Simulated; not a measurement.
input.yaml

```yaml
crystal:
  lattice:
    - [0.0, 2.6985095788, 2.6985095788]
    - [2.6985095788, 0.0, 2.6985095788]
    - [2.6985095788, 2.6985095788, 0.0]
  atoms:
    - { symbol: Cr, position: [0.125, 0.125, 0.125], spin: 2.599 }
    - { symbol: Cr, position: [0.875, 0.875, 0.875], spin: -2.599 }
hamiltonian:
  xc: pbe
  pseudopotentials:
    kind: paw
    paw:
      Cr: "pseudopotentials/Cr.paw"
basis:
  ecutwfc: 420
  fft_grid_basis: typed
kpoints:
  mp_grid: { grid: [17, 17, 17], shift: [0, 0, 0] }
magnetization:
  spin_polarized: true
scf:
  occupations: { method: fermi_dirac, width: 0.05 }
```

Output

```
Engine: dft, x86_64-unknown-linux-gnu
Pseudopotentials: kind: paw
Pseudopotential: Cr, paw, valence charge 14, recommended cutoff 420 eV (normal) 
Functional definition: PBE
  parameter kappa = 0.804
  parameter beta = 0.06672455060314922
  exchange = pbe_x(kappa = kappa, mu = beta*pi^2/3)
  correlation = pbe_c(beta = beta)
Crystal: 2 atoms, lattice volume = 39.301 Å³
Basis set: ecut = 420 eV, 749 PW (Γ)
Bands: 21, of which v1, the nominal top of the filled ones, is band 14 counted from 1 (13 counted from 0)
Symmetry: 24 space group operations
Space group: F-43m (ITA 216), of the structure as read, at distance tolerance 3.4e-5 Å
Magnetic group: BNS 227.130 (UNI 1632), of the structure as read, at distance tolerance 3.4e-5 Å
k-points: 165 of 4913 (time reversal used)
Non-local potential: Cr, projectors of the file, l = 0: 3, l = 1: 2, l = 2: 3, l = 3: 1
PAW form: soft (Blöchl's): semilocal exchange-correlation on the pseudo side does not see the compensation charge
PAW one-centre angular grid: Cr, 590 points (default); XC on 64 Gauss nodes
Initial density: superposition of atomic densities (chi_scale 0.1, normalization cell)
Starting moments: Σ|m| = 5.198 μB on 2 of 2 sites
Starting magnetic order: antiferromagnet; an inversion exchanges its spin sublattices: spin-degenerate at every k-point
Initial wavefunctions: pseudopotential atomic-orbital guess
Functional: x = pbe(κ = 0.804, μ = 0.2195149727645171), c = pbe(β = 0.06672455060314922)
SCF iter   1: F=—  HF=-6752.986211 eV  |F-HF|=—  |Δ(HF+E_count)|=         —  Δρ=5.97e-2 (↑5.97e-2 ↓5.97e-2)  dr2=3.86e0  dr2_m=2.54e-1  M=-0.000 μB ∫|m|=3.769 μB  β_m=0.30  ethr=3.10e-3  ⟨swp⟩=3.1  Hψ=25932  notcnv=0
Mixer restart at iter 1: flushing history
spin=Collinear: Kerker preconditioning applied to the charge; magnetization (m = ρ↑ − ρ↓) channel mixes plain (no charge-response kernel on spin).
SCF iter   2: F=—  HF=-6751.750475 eV  |F-HF|=—  |Δ(HF+E_count)|=    1.24e0  Δρ=3.11e-2 (↑3.11e-2 ↓3.11e-2)  dr2=6.32e-1  dr2_m=1.87e-1  M=0.000 μB ∫|m|=4.833 μB  β_m=0.33  ethr=3.10e-3  ⟨swp⟩=3.0  Hψ=15193  notcnv=0  defer=480
SCF iter   3: F=—  HF=-6751.612145 eV  |F-HF|=—  |Δ(HF+E_count)|=   1.38e-1  Δρ=3.53e-2 (↑3.53e-2 ↓3.53e-2)  dr2=8.20e-2  dr2_m=4.19e-1  M=-0.000 μB ∫|m|=5.349 μB  β_m=0.34  ethr=2.26e-3  ⟨swp⟩=2.4  Hψ=10324  notcnv=0  defer=480
SCF iter   4: F=—  HF=-6751.621739 eV  |F-HF|=—  |Δ(HF+E_count)|=   9.59e-3  Δρ=2.10e-2 (↑2.10e-2 ↓2.10e-2)  dr2=4.06e-2  dr2_m=1.45e-1  M=0.000 μB ∫|m|=5.505 μB  β_m=0.71  ethr=2.93e-4  ⟨swp⟩=2.8  Hψ=13231  notcnv=0  defer=494
SCF iter   5: F=—  HF=-6751.624893 eV  |F-HF|=—  |Δ(HF+E_count)|=   3.15e-3  Δρ=1.07e-3 (↑1.07e-3 ↓1.04e-3)  dr2=5.51e-4  dr2_m=1.73e-4  M=-0.000 μB ∫|m|=5.814 μB  β_m=0.71  ethr=1.45e-4  ⟨swp⟩=2.1  Hψ=10896  notcnv=0  defer=494
SCF iter   6: F=—  HF=-6751.625008 eV  |F-HF|=—  |Δ(HF+E_count)|=   1.15e-4  Δρ=6.91e-4 (↑6.72e-4 ↓6.91e-4)  dr2=1.82e-4  dr2_m=9.66e-5  M=0.000 μB ∫|m|=5.818 μB  β_m=0.85  ethr=1.97e-6  ⟨swp⟩=1.0  Hψ=7540  notcnv=0  defer=494
SCF iter   7: F=—  HF=-6751.625070 eV  |F-HF|=—  |Δ(HF+E_count)|=   6.21e-5  Δρ=1.64e-4 (↑8.69e-5 ↓1.64e-4)  dr2=1.10e-5  dr2_m=3.93e-6  M=-0.000 μB ∫|m|=5.826 μB  β_m=0.91  ethr=6.50e-7  ⟨swp⟩=2.5  Hψ=10524  notcnv=0  defer=494
SCF iter   8: F=—  HF=-6751.625070 eV  |F-HF|=—  |Δ(HF+E_count)|=   3.07e-7  Δρ=1.24e-4 (↑1.24e-4 ↓2.84e-5)  dr2=5.60e-6  dr2_m=1.60e-6  M=0.000 μB ∫|m|=5.826 μB  β_m=0.77  ethr=3.92e-8  ⟨swp⟩=2.5  Hψ=10028  notcnv=0  defer=494
SCF iter   9: F=—  HF=-6751.625069 eV  |F-HF|=—  |Δ(HF+E_count)|=   8.56e-7  Δρ=3.84e-5 (↑2.69e-5 ↓3.84e-5)  dr2=4.92e-7  dr2_m=2.94e-7  M=-0.000 μB ∫|m|=5.825 μB  β_m=0.88  ethr=2.00e-8  ⟨swp⟩=2.5  Hψ=9395  notcnv=0  defer=494
SCF iter  10: F=—  HF=-6751.625069 eV  |F-HF|=—  |Δ(HF+E_count)|=   1.04e-7  Δρ=8.90e-6 (↑6.96e-6 ↓8.90e-6)  dr2=2.09e-8  dr2_m=1.59e-8  M=0.000 μB ∫|m|=5.825 μB  β_m=0.94  ethr=1.76e-9  ⟨swp⟩=2.0  Hψ=8884  notcnv=0  defer=494
SCF iter  11: F=-6751.625069 eV  HF=-6751.625069 eV  |F-HF|=8.85e-9  |Δ(HF+E_count)|=   1.59e-8  Δρ=4.07e-6 (↑1.49e-6 ↓4.07e-6)  dr2=1.12e-8  dr2_m=7.97e-10  M=0.000 μB ∫|m|=5.825 μB  ethr=7.47e-11  ⟨swp⟩=1.0  Hψ=17889  notcnv=0
SCF 1 converged in 11 iterations: F = -6751.625069 eV  dr2 = 1.12e-8
SCF converged after 11 iterations
Magnetization: 0.0000 μB (14.0000 up, 14.0000 down)
Absolute magnetization: 5.8249 μB (∫|ρ↑−ρ↓|, with the PAW one-centre terms)
Spin contamination: 2.4534 ħ² per cell (⟨S²⟩ above its minimum at these occupations)
Per-site moments (μB) at R_I (Å): [(2.598452615444939, 0.9640033621335337), (-2.5984585019685396, 0.9640033621335337)]
Free energy (F): -6751.625069 eV
Harris-Foulkes:  -6751.625069 eV  (|F-HF|=8.85e-9)
Internal energy: -6751.616098 eV  (E = F + TS)
E sigma→0 (E₀):  -6751.620583 eV
Entropy (-TS):   -0.008971 eV (-4.486 meV/atom)
Fermi energy:    9.746720 eV
--- Per-component energies (eV) ---
  E_band       = -523.689454
  E_kinetic    = 687.800126
  E_local      = -3700.971572  (includes V_loc(G=0)·N_el)
  E_nonlocal   = 172.744827
  E_hartree    = 1583.007980
  E_xc         = -274.754500
  E_vxc        = -350.008881  (∫ρ·V_xc dr)
  E_paw        = -2402.458204  (= ΣΔE_a)
  E_vpaw       = -499.265633  (= ΣTr[D̂ρ^β])
  E_aug_tail   = 0.000705  (compensation charges beyond the density's cutoff)
  E_ewald      = -2816.985459
  E_smearing   = -0.008971  (= −TS)
  E_closure    = 0.000000  (closes the sum)
  Σ components = -6751.625069   (vs F -6751.625069, Δ=0.00e0)
```

Cost: the run behind this (2 atoms in its input) took 49 s of wall time on one thread (processor not recorded). The program was a development build.
